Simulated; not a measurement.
## Equation of state of tin, fcc

These are results of an electronic-structure code, DFT, r2SCAN, plane waves (500 eV) with PAW, scalar-relativistic, not measurements. (PAW data from PBE, frozen cores regenerated.)

The cell is scaled uniformly from the relaxed one, with fractional coordinates and shape fixed. Energies are extrapolated to zero smearing, pressures are those at the given smearing. Magnetic state: spin not included.

| V (Å³/atom) | E − E₀ (meV/atom) | P (GPa) |
| --- | --- | --- |
| 24.049 | 75.5 | 8.57 |
| 25.142 | 30.4 | 4.99 |
| 26.235 | 6.8 | 2.17 |
| 27.328 | 0.0 | -0.05 |
| 28.421 | 6.8 | -1.82 |
| 29.514 | 24.3 | -3.23 |
| 30.608 | 50.4 | -4.37 |

Task: Fit a third-order Birch-Murnaghan equation.

Result: V₀ = 27.29 Å³/atom, B₀ = 50 GPa, B₀′ = 4.7.

Timing: 7 timed runs behind this (r2SCAN equation of state) needed 5 to 8.6 s of wall time each (median 6.8 s), on one thread of Intel Xeon Platinum 8259CL (Skylake/Cascade Lake). The hosts were shared with other jobs. The program was a development build.
